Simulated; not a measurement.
This log comes from an electronic-structure code, run on In4P3N as one 8-atom ordering (P-4m2) on the zincblende lattice. Cell and atoms come from a relaxation with r2SCAN.

The cell:
```
CELL_PARAMETERS angstrom
4.03433 0.00000 0.00000
0.00000 4.03433 0.00000
0.00000 0.00000 11.21859
ATOMIC_POSITIONS crystal
N 0.00000 0.00000 0.00000
In 0.00000 0.50000 0.90712
P 0.50000 0.50000 0.77172
In 0.50000 0.00000 0.63642
P 0.00000 0.00000 0.50000
In 0.00000 0.50000 0.36358
P 0.50000 0.50000 0.22828
In 0.50000 0.00000 0.09288
```

Output, abridged:
```
scf.n_extra_bands = 6 over 36 filled bands (N_el = 72.0): the run solves 42 bands
Pseudopotential: N, paw, valence charge 5, recommended cutoff 500 eV (meta_gga)
Pseudopotential: In, paw, valence charge 13, recommended cutoff 500 eV (meta_gga)
Pseudopotential: P, paw, valence charge 5, recommended cutoff 500 eV (meta_gga)
Functional definition: r2SCAN
Crystal: 8 atoms, lattice volume = 182.591 Å³
Basis set: ecut = 500 eV, 4681 PW (Γ)
Bands: 42, of which v1, the nominal top of the filled ones, is band 36 counted from 1 (35 counted from 0)
Symmetry: 8 space group operations
Space group: P-4m2 (ITA 115)
k-points: 20 of 72
preconditioner: auto → Resta (q_TF=auto, 2.336 Å⁻¹)  ε∞=3.8  [insulator: Δε(μ)=0.186 eV  σ=0.020 eV  ℏωp=23.3 eV]
Free energy (F): -25111.197719 eV
Internal energy: -25111.197684 eV  (E = F + TS)
E sigma→0 (E₀):  -25111.197702 eV
Entropy (-TS):   -0.000036 eV (-0.004 meV/atom)
Fermi energy:    7.398153 eV
--- Per-component energies (eV) ---
  E_band       = -218.210771
  E_kinetic    = 1310.149329
  E_local      = -5771.006310
  E_nonlocal   = 1619.879866
  E_hartree    = 2292.765546
  E_xc         = -1035.537214
  E_vxc        = -701.986783
  E_paw        = -18599.943968
  E_vpaw       = -1303.432543
  E_vtau       = 42.654149
  E_ewald      = -4931.065075
  E_core_change = 3.560092
  E_smearing   = -0.000036
--- Forces (eV/Å), atoms counted from 1 ---
  atom   1  N       0.00000      0.00000      0.00000
  atom   2  In      0.00000      0.00000      0.00042
  atom   3  P       0.00000      0.00000      0.00442
  atom   4  In      0.00000      0.00000      0.00144
  atom   5  P       0.00000      0.00000      0.00000
  atom   6  In      0.00000      0.00000    -0.00144
  atom   7  P       0.00000      0.00000    -0.00442
  atom   8  In      0.00000      0.00000    -0.00042
--- Stress (GPa, compression-positive) ---
       -0.047323       0.000000       0.000000
        0.000000      -0.047323       0.000000
        0.000000       0.000000      -0.042541
  P = ⅓ Tr σ = -0.0457 GPa (-0.457 kbar)
--- Band table (eV; the first three rows and the last of 20) ---
  k-point 0: bands = […, 5.6663, 6.1442, 6.1442, 7.1336, 7.2764, 7.2764, 7.5052, 9.7575, 10.1746, 10.4100, …]
  k-point 1: bands = […, 5.4153, 6.0987, 6.5893, 6.5893, 7.0218, 7.0218, 8.7327, 9.6557, 9.9781, 10.1946, …]
  k-point 2: bands = […, 5.5458, 5.7852, 6.0645, 6.2442, 6.7359, 7.1981, 8.5701, 10.1621, 10.3759, 10.7121, …]
  k-point 19: bands = […, 4.4580, 4.5018, 4.6407, 4.6702, 4.6702, 4.8747, 10.0776, 10.2520, 10.4458, 10.4554, …]
```

bands.tsv, columns around the gap (it counts bands from 0):
```tsv
# k_distance	band_31	band_32	band_33	band_34	band_35	band_36	band_37	band_38	band_39
# fermi_ev = 7.398153
# [0, 0, 0] at k_distance = 0.000000
# [0, 0.5, 0] at k_distance = 0.778716
# [0.5, 0.5, 0] at k_distance = 1.557432
# [0, 0, 0.5] at k_distance = 2.693748
# [0, 0.5, 0.5] at k_distance = 3.472464
# [0.5, 0.5, 0.5] at k_distance = 4.251180
# levels_relative_to = fermi_ev
0.000	-1.254	-1.254	-0.265	-0.122	-0.122	0.107	2.359	2.776	3.012
0.779	-1.217	-1.027	-0.921	-0.875	-0.818	0.908	2.400	3.368	3.811
1.557	-2.998	-2.468	-2.454	-2.454	-2.385	1.794	2.084	2.772	2.772
2.694	-1.299	-0.809	-0.809	-0.376	-0.376	1.335	2.258	2.580	2.796
3.472	-2.035	-1.609	-0.903	-0.876	-0.838	1.585	2.568	2.662	3.533
4.251	-2.896	-2.757	-2.728	-2.728	-2.523	2.679	2.854	3.048	3.057
```
In order the rows are Γ, X, M, Z, R, A.

**Question.** What input produced it? Give the YAML.

**Answer.**
```yaml
crystal:
  # lattice and atoms as above
kpoints:
  mp_grid: { grid: [6, 6, 2] }
  band_path:
    path:
      - [0.0, 0.0, 0.0]
      - [0.0, 0.5, 0.0]
      - [0.5, 0.5, 0.0]
      - [0.0, 0.0, 0.5]
      - [0.0, 0.5, 0.5]
      - [0.5, 0.5, 0.5]
    npoints: 1
hamiltonian:
  xc: r2scan
scf:
  occupations: { method: fermi_dirac, width: 0.02 }
  n_extra_bands: 6
output:
  forces: true
  stress: true
  eigenvalues: true
```
A single point prints forces and stress when the output block asks for them. The term E_vtau belongs to a meta-GGA, which reads the kinetic-energy density. This is the file that was run, less any keys that only write grids; thresholds and some counts can't be read off the log exactly.

Command: `dft run input.yaml --threads 4 --pin off --max-ram 6451MiB --backend cpu --events-out ev --progress --plain --runs-dir out`. Wall time 10 s on 4 threads of Arm Neoverse V1, on a shared host; peak host memory 0.81 GiB.

Simulation only: spin-unpolarised, and no claim that this is the phase found in nature.

Spin-orbit coupling is left out.
